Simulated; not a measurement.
**In started at a second open point in bixbyite In2O3, 81 atoms, charge +1**

Method: DFT, PBEsol, PAW, plane waves.

Command:

```sh
dft run in.yaml --threads 8 --pin off --max-ram 118750MiB --runs-dir r --events-out ev --progress --plain --backend cuda --devices 0, --max-vram 170GiB
```

The input less its lattice and atoms:

```yaml
crystal:
  symmetry: { detect: false }
kpoints:
  mp_grid: { grid: [1, 1, 1], shift: [0.25, 0.25, 0.25] }
hamiltonian:
  xc: pbesol
total_charge: 1
scf:
  occupations: { method: fermi_dirac, width: 0.01 }
relax:
  f_tol: 0.03
  max_steps: 80
  escape_saddle: false
  adjacent_minimum: "off"
output:
  forces: true
  eigenvalues: true
  populations: true
  charged_corrections: { epsilon: 9 }
```

Start:

```
In O
1.0
    10.16144    0.00000    0.00000
     0.00000   10.16144    0.00000
     0.00000    0.00000   10.16144
In O
33 48
Direct
  0.25403 0.24767 0.24969
  0.46734 0.99570 0.24805
  0.03453 0.00195 0.74716
  0.24807 0.46681 0.99984
  0.75194 0.03589 0.99598
  0.99950 0.24752 0.46915
  0.99610 0.74798 0.03399
  0.03741 0.49943 0.24790
  0.24975 0.03503 0.49939
  0.50145 0.24648 0.03095
  0.53458 0.49935 0.24847
  0.74927 0.53172 0.99930
  0.24933 0.96250 0.99628
  0.50082 0.25207 0.53627
  0.53286 0.00078 0.74561
  0.96528 0.00030 0.25067
  0.75038 0.25155 0.25078
  0.74961 0.46738 0.50042
  0.24973 0.53193 0.50023
  0.00260 0.75174 0.53374
  0.99817 0.25016 0.96821
  0.24559 0.74623 0.25043
  0.50302 0.74781 0.46462
  0.25009 0.25195 0.75070
  0.46597 0.50131 0.74836
  0.75069 0.75003 0.74774
  0.25394 0.74720 0.75116
  0.74898 0.75316 0.25122
  0.74791 0.24711 0.74835
  0.96940 0.50113 0.74863
  0.74788 0.96625 0.50158
  0.49757 0.74957 0.96627
  0.50120 0.49714 0.50199
  0.39159 0.15510 0.38065
  0.61198 0.34522 0.37944
  0.11010 0.15328 0.61883
  0.38125 0.39265 0.15130
  0.38305 0.61180 0.34696
  0.61727 0.10647 0.15501
  0.15392 0.38185 0.39073
  0.34581 0.38279 0.61083
  0.15678 0.61319 0.11177
  0.11133 0.34501 0.11676
  0.11690 0.10894 0.34822
  0.34354 0.11519 0.10977
  0.60587 0.65401 0.11878
  0.39073 0.84671 0.11986
  0.84635 0.88440 0.10802
  0.65801 0.38280 0.11062
  0.87973 0.11098 0.84411
  0.65249 0.11674 0.60974
  0.84291 0.11720 0.38637
  0.38302 0.11074 0.65525
  0.89003 0.34451 0.61902
  0.88888 0.15238 0.11759
  0.88135 0.38801 0.35020
  0.88117 0.61001 0.15714
  0.11142 0.84923 0.88211
  0.11562 0.60989 0.65615
  0.11699 0.38784 0.84749
  0.10951 0.65282 0.38150
  0.61886 0.88737 0.34393
  0.11599 0.88655 0.15247
  0.34364 0.88349 0.39175
  0.15366 0.88389 0.61097
  0.34435 0.61702 0.88602
  0.39262 0.34724 0.88240
  0.61108 0.15535 0.88231
  0.15357 0.11996 0.88974
  0.88765 0.65282 0.88287
  0.88114 0.89006 0.65451
  0.65476 0.88237 0.88535
  0.61004 0.84703 0.61873
  0.39172 0.65560 0.62134
  0.88750 0.84475 0.38173
  0.61852 0.60803 0.84623
  0.62008 0.39136 0.65968
  0.37890 0.88773 0.84474
  0.84547 0.61647 0.61152
  0.65605 0.61822 0.39181
  0.84652 0.38277 0.88941
```

Steps:

```
 step  energy less the first (eV)  largest force component (eV/Å)
start                       0.000                           5.293
    1                      -3.598                           1.100
    2                      -4.243                           0.249
    3                      -4.292                           0.088
    4                      -4.302                           0.009
```

End:

```
In O
1.0
    10.16144    0.00000    0.00000
     0.00000   10.16144    0.00000
     0.00000    0.00000   10.16144
In O
33 48
Direct
  0.24761 0.24732 0.24761
  0.46455 0.99891 0.24408
  0.03518 0.99890 0.75203
  0.24408 0.46425 0.99922
  0.75202 0.03488 0.99920
  0.99921 0.24379 0.46455
  0.99920 0.75173 0.03518
  0.03235 0.49808 0.24508
  0.24508 0.03205 0.49839
  0.49838 0.24478 0.03235
  0.52990 0.50449 0.22319
  0.75579 0.53503 0.00065
  0.24785 0.96440 0.00068
  0.50478 0.22288 0.52990
  0.53533 0.00036 0.75580
  0.96470 0.00037 0.24785
  0.74810 0.24927 0.24609
  0.77666 0.46968 0.49509
  0.22319 0.52960 0.50479
  0.00066 0.75549 0.53533
  0.00067 0.24755 0.96470
  0.24609 0.74781 0.24956
  0.49509 0.77639 0.46998
  0.24956 0.24579 0.74811
  0.46998 0.49479 0.77667
  0.75227 0.75197 0.75227
  0.25177 0.75002 0.75379
  0.75031 0.75349 0.25176
  0.75379 0.25146 0.75031
  0.96752 0.50120 0.75479
  0.75480 0.96723 0.50149
  0.50149 0.75450 0.96752
  0.49991 0.49963 0.49992
  0.38756 0.14858 0.37858
  0.60115 0.35028 0.38248
  0.11016 0.15239 0.61719
  0.37858 0.38727 0.14888
  0.38247 0.60085 0.35057
  0.61718 0.10987 0.15269
  0.14888 0.37829 0.38757
  0.35058 0.38217 0.60116
  0.15268 0.61689 0.11017
  0.10809 0.34365 0.11653
  0.11652 0.10780 0.34395
  0.34395 0.11623 0.10811
  0.61341 0.66036 0.11807
  0.38804 0.84192 0.11981
  0.84457 0.88262 0.11029
  0.65412 0.38165 0.10475
  0.88291 0.10999 0.84457
  0.66066 0.11777 0.61340
  0.84222 0.11951 0.38804
  0.38194 0.10445 0.65413
  0.89511 0.34546 0.61793
  0.88957 0.15501 0.11696
  0.88179 0.38618 0.33922
  0.88007 0.61153 0.15766
  0.11029 0.84427 0.88292
  0.11808 0.61311 0.66066
  0.11980 0.38775 0.84222
  0.10475 0.65382 0.38194
  0.61793 0.89482 0.34575
  0.11696 0.88928 0.15531
  0.33922 0.88150 0.38647
  0.15766 0.87977 0.61183
  0.34575 0.61763 0.89512
  0.38647 0.33892 0.88180
  0.61183 0.15736 0.88007
  0.15530 0.11666 0.88958
  0.89178 0.65562 0.88335
  0.88335 0.89148 0.65592
  0.65592 0.88305 0.89177
  0.61232 0.85070 0.62129
  0.39871 0.64899 0.61738
  0.88971 0.84688 0.38269
  0.62129 0.61202 0.85099
  0.61738 0.39841 0.64928
  0.38269 0.88941 0.84719
  0.85099 0.62099 0.61231
  0.64926 0.61710 0.39870
  0.84719 0.38239 0.88970
```

The run converged.

Time: 4.3 s of wall time on one NVIDIA GB200 with 8 processor threads, on a host shared with other runs; peak host memory 1.9 GiB.

Q: How much energy did the relaxation gain, and which atom moved most?

A: 4.30 eV in 4 steps, from a start with small random displacements (neighbours that lie too close to an added atom are first pushed off); atom 14 (In) moved 0.31 Å, the median atom 0.06 Å (drift of the whole cell removed).

The one k point has no symmetry partners, which can distort the end along one axis.
